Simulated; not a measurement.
# What a trial cell of Rb₃Fe relaxes into

Computed with DFT PBE, scalar-relativistic, plane waves, PAW. Cutoff 420 eV, Γ-centred k mesh, Gaussian smearing, collinear spin, first started from parallel moments.

Rb₃Fe was placed on the A15 structure type (Pm-3n, No. 223), with Fe in place of Si, Rb in place of Cr, at a guessed volume.

```xyz
8
Lattice="6.5247 0.0000 0.0000 0.0000 6.5247 0.0000 0.0000 0.0000 6.5247" Properties=species:S:1:pos:R:3 pbc="T T T"
Rb    0.0000    3.2624    1.6312
Rb    0.0000    3.2624    4.8935
Rb    1.6312    0.0000    3.2624
Rb    4.8935    0.0000    3.2624
Rb    3.2624    4.8935    0.0000
Rb    3.2624    1.6312    0.0000
Fe    0.0000    0.0000    0.0000
Fe    3.2624    3.2624    3.2624
```

Cell and atoms relax at zero pressure; the relaxation can't lower the symmetry of the start. After a coarse first stage the cell is made exact in the group found at 0.06 Å.

The zero of energy is the elements' standard structures at the same level; no fitted shifts are applied.

Task: What does it relax into?

Result: It keeps Pm-3n (No. 223). The result has the A15 structure. Conventional cell: a = 7.656 Å. Rb has 2 Rb at 3.83 Å, 4 Fe at 4.28 Å and 8 Rb at 4.69 Å; Fe is coordinated by 12 Rb at 4.28 Å.

```
Rb Fe
1.0
     7.65631    0.00000    0.00000
     0.00000    7.65631    0.00000
     0.00000    0.00000    7.65631
Rb Fe
6 2
Cartesian
  0.0000 3.8282 1.9141
  0.0000 3.8282 5.7422
  1.9141 0.0000 3.8282
  5.7422 0.0000 3.8282
  3.8282 5.7422 0.0000
  3.8282 1.9141 0.0000
  0.0000 0.0000 0.0000
  3.8282 3.8282 3.8282
```

Task: What are its volume, energy, gap and moment?

Result: The volume per atom is 56.10 Å³, the density is 2.31 g/cm³ and the energy over the elements is 0.88 eV/atom. The gap on the 6×6×6 mesh is 0 eV (a metal), the net moment per atom is 0.74 μB and the largest site moment is 3.33 μB.

The final run used a 6×6×6 mesh on its 8-atom cell and 0.10 eV smearing. For metals, differences of a few meV/atom aren't resolved. A structure relaxed within its symmetry needn't be a true minimum.

Cost: 3 runs of about 7.5 core-minutes in all, on Intel Xeon Platinum 8488C (Sapphire Rapids) (shared hosts).